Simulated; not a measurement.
Equation of state of ytterbium, diamond

These are results of DFT, PBEsol, plane waves (420 eV) with PAW, scalar-relativistic, not measurements. The PAW files were generated under PBE, with cores re-solved for the functional.

The cell is scaled uniformly from the relaxed one, with fractional coordinates and shape fixed. Energies are extrapolated to zero smearing, pressures are those at the given smearing. Magnetic state: spin not included.

```
V (Å³/atom)  E − E₀ (meV/atom)  P (GPa)
     63.754               14.8     0.53
     66.652                6.8     0.33
     69.550                2.0     0.16
     72.447                0.1     0.00
     75.345                0.7    -0.14
     78.243                3.7    -0.27
     81.141                8.7    -0.38
```

Problem. Fit a third-order Birch-Murnaghan equation.

Solution. V₀ = 73.10 Å³/atom, B₀ = 3.5 GPa, B₀′ = 1.9.

Time and hardware: 7 timed runs behind this (PBEsol equation of state; inputs of 2 atoms) needed 4.7 to 6.7 s of wall time each (median 5.3 s), on 2 threads of Intel Xeon Platinum 8259CL (Skylake/Cascade Lake). The hosts were shared with other jobs. The program was a development build.
